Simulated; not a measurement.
# Cu3Mo2: a first pass over candidate cells

These are results of an electronic-structure code, DFT PBE, scalar-relativistic, plane waves, PAW, not measurements. The screen uses 420 eV, coarse Γ-centred meshes (up to 0.6 Å⁻¹ on the start cell), Gaussian smearing of 0.2 eV, tolerances of 0.08 eV/Å and 0.8 GPa and 16 steps at most, with the symmetry of each start kept. No spin polarisation. Energies are free energies per atom, good to about 0.1 eV/atom between metallic cells, end volumes are rough, and groups of ends are read at 0.1 Å.

The candidates are structure types from databases with the species swapped, cells proposed by chemical analogy and random cells on Wyckoff sites, with guessed sizes.

| # | made from | sites | V start (Å³/atom) |
| --- | --- | --- | --- |
| 1 | proposed by analogy (P-3m1) | Cu 1a, 2d; Mo 2d | 14.2 |
| 2 | proposed by analogy (P4/mbm) | Cu 4h, 2a; Mo 4g | 14.2 |
| 3 | random sites (P4/mmm) | Cu 2e, 1d; Mo 1c, 1b | 18.3 |
| 4 | proposed by analogy (P-3m1) | Cu 2c, 2d, 2d; Mo 2d, 2d | 14.2 |
| 5 | Zr3Cd2 cell (Pmmm) | Cu 1c, 1b, 1a; Mo 1h, 1d | 19.8 |
| 6 | Tl2F3 cell (Pm-3m) | Cu 3d; Mo 1b, 1a | 14.9 |
| 7 | random sites (Cmmm) | Cu 2c, 4l; Mo 2a, 2b | 17.8 |
| 8 | Ce2O3 cell (P-3m1) | Cu 2d, 1a; Mo 2d | 12.9 |
| 9 | proposed by analogy (I4/mmm) | Cu 4e, 2a; Mo 4e | 14.2 |
| 10 | random sites (Im-3m) | Cu 12e; Mo 6b, 2a | 18.3 |
| 11 | B3Ru2 cell (P6_3/mmc) | Cu 4f, 2d; Mo 4f | 13.9 |
| 12 | Ti2H3 cell (P4_2/mcm) | Cu 4e, 2b; Mo 4j | 12.0 |
| 13 | Co3Ge2 cell (P-6m2) | Cu 2i, 1b; Mo 1a, 1d | 13.6 |
| 14 | random sites (P6/mmm) | Cu 3g; Mo 2e | 16.1 |
| 15 | random sites (Fm-3m) | Cu 24e; Mo 8c, 4b, 4a | 16.5 |
| 16 | proposed by analogy (Cmme) | Cu 4g, 4g, 4g; Mo 4g, 4g | 14.2 |
| 17 | Sb2Te3 cell (R-3m) | Cu 6c, 3a; Mo 6c | 15.4 |
| 18 | random sites (P6/mmm) | Cu 3f; Mo 1a, 1b | 17.4 |
| 19 | Cu3Te2 cell (P4mm) | Cu 2c, 1a; Mo 1a, 1b | 13.5 |

Task: Which candidates end lowest after the short relaxation, and how do the others rank?

Result: The lowest end has space group Cmme (No. 67) and 13.7 Å³/atom; only candidate 16 reaches it. The lowest start before relaxing, candidate 16, is that one.

| # | E start (eV/atom) | E end (eV/atom) | end group | V end (Å³/atom) | finished | same end as |
| --- | --- | --- | --- | --- | --- | --- |
| 16 | 0.08 | 0.00 | Cmme | 13.7 | yes | - |
| 4 | 0.23 | 0.14 | P-3m1 | 13.9 | yes | - |
| 9 | 0.25 | 0.15 | I4/mmm | 13.9 | yes | - |
| 1 | 0.22 | 0.17 | P-3m1 | 13.9 | yes | - |
| 17 | 1.32 | 0.22 | R-3m | 13.8 | yes | - |
| 19 | 1.30 | 0.38 | P4mm | 14.8 | yes | - |
| 2 | 0.81 | 0.48 | P4/mbm | 15.0 | yes | - |
| 8 | 1.62 | 0.55 | P-3m1 | 15.9 | yes | - |
| 12 | 2.80 | 0.65 | P4_2/mcm | 16.3 | yes | - |
| 13 | 0.80 | 0.74 | P-6m2 | 14.8 | yes | - |
| 11 | 1.22 | 0.79 | P6_3/mmc | 16.5 | yes | - |
| 14 | 1.36 | 1.00 | P6/mmm | 19.0 | yes | - |
| 18 | 3.00 | 1.21 | P6/mmm | 20.4 | yes | - |
| 7 | 5.20 | 1.44 | P4/mmm | 22.7 | yes | - |
| 5 | 3.06 | 1.49 | P4/mmm | 21.3 | yes | - |
| 6 | 2.10 | 1.83 | Pm-3m | 18.1 | yes | - |
| 15 | 1.95 | 1.84 | Pm-3m | 18.2 | yes | 6 |
| 3 | 2.00 | 1.95 | P4/mmm | 19.7 | yes | - |
| 10 | 7.20 | 3.25 | Im-3m | 38.7 | yes | - |

Energies count from the lowest end; groups are read at 0.1 Å. Ends are matched loosely, so a merged end can be a slightly distorted copy, and ends listed apart can be strained forms of one structure.

The runs shown took about 20 CPU minutes on Intel(R) Xeon(R) Platinum 8259CL CPU @ 2.50GHz (Skylake/Cascade Lake), a shared host. Some structure types and database cells were kept out of the candidates from the start, so a known form may be missing.
